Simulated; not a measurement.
Theory: DFT PBE, scalar-relativistic, plane waves, PAW. Settings: cutoff 420 eV, Γ-centred meshes spaced at most about 0.3 Å⁻¹, and about 0.25 Å⁻¹ or finer for metals (2π included), Gaussian smearing. Spin is collinear in cells that carry moments; the others ran without spin or lost their moments.

The zero of energy is the elements' standard structures at the same level (N₂ as a molecule); no fitted shifts are applied.

These are static total energies at zero pressure. Only the structures computed here compete, so a lower one can exist.

A search for Li3ZrN gave 7 distinct relaxed structures. Coordination counts Li or Zr atoms around N (for each partner element, those within 1.25 times its shortest distance or 1.15 times the sum of covalent radii, where it is the nearest in units of that sum or under 1.3; the shortest distance is added where it exceeds 1.18 times the sum of covalent radii). Cells relaxed within their symmetry can be saddle points.

Question: What is the best candidate for Li3ZrN?

Answer: The one with space group Amm2 (No. 38), reached from: a relaxed cell, shaken at random and relaxed again. It has a = 4.344 Å, b = 3.565 Å, c = 18.915 Å, 14.6 Å³/atom, no gap on the mesh. Li on its first site is surrounded by 2 N at 2.05 Å, 1 Li at 2.08 Å, 2 Li at 2.38 Å, 2 Li at 3.03 Å and 4 Zr at 3.05 Å; Li on its second site is surrounded by 2 N at 2.20 Å, 1 Li at 2.22 Å, 4 Li at 2.87–3.00 Å and 4 Zr at 3.14 Å; Zr on its first site has 2 N at 2.18 Å, 10 Li at 2.95–3.05 Å, 4 Zr at 3.40–3.57 Å and 2 Li at 3.51 Å; N on its first site is surrounded by 5 Li at 2.01–2.20 Å and 2 Zr at 2.18 Å; 6 more sites not described. Its energy over the elements is −0.37 eV/atom. Whether it is stable depends on the other phases of the system, which aren't compared here. An observed structure of this formula, if there is one, may be missing.

```xyz
10
Lattice="4.3441 0.0000 0.0000 0.0000 1.7827 9.4573 0.0000 -1.7827 9.4573" Properties=species:S:1:pos:R:3 pbc="T T T"
Li    0.0000    0.0000   11.2494
Li    0.0000    0.0000   15.2376
Li    0.0000    0.0000   17.4560
Li    0.0000    0.0000    3.3659
Li    0.0000    0.0000    9.1647
Li    2.1721    0.0000   13.3642
Zr    2.1721    0.0000    0.6111
Zr    2.1721    0.0000    7.1769
N     0.0000    0.0000    7.0632
N     0.0000    0.0000    0.7868
```

Question: How much higher is the P4/mmm structure with 16.6 Å³/atom and coordination N 4 (reached from: random cell)?

Answer: 1.41 eV/atom. It has no gap on its mesh. It has parallel moments up to 1.0 μB.

Question: How much higher is the Pm-3m structure with 34.7 Å³/atom and coordination N 8 from 4.8 Å (reached from: CdNi3C type (Pm-3m))?

Answer: 2.46 eV/atom. It has no gap on its mesh. It has opposed, unequal moments (Li +0.2, Zr +1.6, N -2.3 μB).
